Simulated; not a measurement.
Theory: DFT PBE, scalar-relativistic, plane waves, PAW. All cells share a 420 eV cutoff and Γ-centred k meshes spaced at most about 0.3 Å⁻¹ (about 0.25 or finer for metals, 2π included). No spin polarisation in the final relaxations.

Temperature and zero-point effects are left out.

Two forms of Te3Pb2 were relaxed alike.

A.

```
Te Pb
1.0
     4.67376    0.00000    0.00000
     0.00000    4.67376    0.00000
     0.00000    0.00000    8.97472
Te Pb
3 2
Direct
  0.50000 0.00000 0.96486
  0.00000 0.50000 0.96486
  0.00000 0.00000 0.36454
  0.00000 0.00000 0.71851
  0.50000 0.50000 0.25724
```

B.

```
Te Pb
1.0
     5.85703    0.00000    0.00000
     0.00000    5.85703    0.00000
     0.00000    0.00000    5.85703
Te Pb
3 2
Direct
  0.00000 0.50000 0.50000
  0.50000 0.00000 0.50000
  0.50000 0.50000 0.00000
  0.00000 0.00000 0.00000
  0.50000 0.50000 0.50000
```

Question: Which form is favoured at zero pressure, and by what margin per atom?

Answer: A is lower, by 0.42 eV/atom. A has space group P4mm (No. 99), 39.2 Å³/atom and no gap on its mesh; B has space group Pm-3m (No. 221), 40.2 Å³/atom and no gap. Counting Te atoms around Pb (those within 1.25 times the shortest such distance or 1.15 times the sum of covalent radii, 1.27 where that leaves under three; the shortest distance is added where it exceeds 1.18 times the sum of covalent radii; a slash parts the counts of unlike sites), A has Pb 5/8 from 3.4 Å and B has Pb 6/12 from 4.1 Å. Both come from invented guesses. A third cell relaxed alike, in P-4m2, lies 37 meV/atom below the lower of the two.

These runs have no spin–orbit coupling, which can matter for Pb and Te. Cells relaxed within their symmetry can be saddle points.

Time and hardware: 3 of the runs behind this (PBE cell relaxation; inputs of 5 atoms) took 18 s to 6.2 min of wall time each, on one thread of Intel Xeon 6975P-C (Granite Rapids). Launch command: `dft run input.yaml --threads 1 --pin off --max-ram 2560MiB --backend cpu --events-out ev --progress --plain --runs-dir out`. The hosts were shared, and the program was a development build.
